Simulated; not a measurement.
CCl as a chair-type functionalised monolayer, relaxed with r2SCAN in a plane-wave code. In-plane lattice: a = 2.905 Å, b = 2.905 Å, γ = 120.0°; thickness between the outer nuclei 4.00 Å. C has 1 Cl at 1.74 Å and 3 C at 1.75 Å; Cl has 1 C at 1.74 Å.

The axes x, y and z are those of this cell:
```
CELL_PARAMETERS angstrom
2.90510 0.00000 0.00000
-1.45255 2.51589 0.00000
0.00000 0.00000 31.71373
ATOMIC_POSITIONS crystal
C 0.33333 0.66667 0.32337
C 0.66667 0.33333 0.30727
Cl 0.33333 0.66667 0.37837
Cl 0.66667 0.33333 0.25228
```
Periodic in the plane only; c spans the vacuum.

Unstrained: With PBE the gap is 1.554 eV and direct, at Γ. r2SCAN gives a direct gap of 1.767 eV at Γ. The HSE06 gap is direct at Γ: 2.816 eV. Meshes: PBE 12×12×1, r2SCAN 12×12×1, HSE06 9×9×1. Strains are changes of length per length. After each strain the atoms were relaxed again with r2SCAN within the symmetry that the strain leaves, so tilts or polar shifts that break it weren't tested; points keep the names that they have in the unstrained zone. Simulation only: spin-unpolarised, and no claim that this is the phase found in nature.

Task: Apply in-plane biaxial +4.0 %. How far does the gap move, against the unstrained cell?

Result: PBE: the gap goes from 1.554 to 0.999 eV (-0.555 eV). r2SCAN: the gap goes from 1.767 to 1.098 eV (-0.669 eV). HSE06: the gap goes from 2.816 to 2.137 eV (-0.679 eV). The r2SCAN energy rises by 36.4 meV an atom.

Task: Estimate what in-plane biaxial -1.0 % does to the gap.

Result: PBE: the gap goes from 1.554 to 1.457 eV (-0.097 eV). r2SCAN: the gap goes from 1.767 to 1.816 eV (+0.049 eV). HSE06: the gap goes from 2.816 to 2.706 eV (-0.110 eV). The r2SCAN energy rises by 2.9 meV an atom.

Task: Estimate what in-plane biaxial -1.5 % does to the gap.

Result: PBE: the gap goes from 1.554 to 1.356 eV (-0.198 eV). r2SCAN: the gap goes from 1.767 to 1.738 eV (-0.029 eV). HSE06: the gap goes from 2.816 to 2.600 eV (-0.216 eV). The r2SCAN energy rises by 6.5 meV an atom.

The meshes of the hybrids are coarse, so their gaps aren't converged to the digits shown.

Wall-clock times with 4 atoms in the input: PBE single point (4 runs), 1.1 to 1.3 s each; r2SCAN single point (4 runs), 2.6 to 2.8 s each; HSE06 single point (4 runs), 42 to 51 s each. They ran on 4 threads of Intel Xeon 6975P-C (Granite Rapids). Launch command: `dft run input.yaml --threads 4 --pin off --max-ram 5529MiB --backend cpu --events-out ev --progress --plain --runs-dir out`. Each time covers all that its run computed. The hosts were shared with other jobs. The program was a development build.
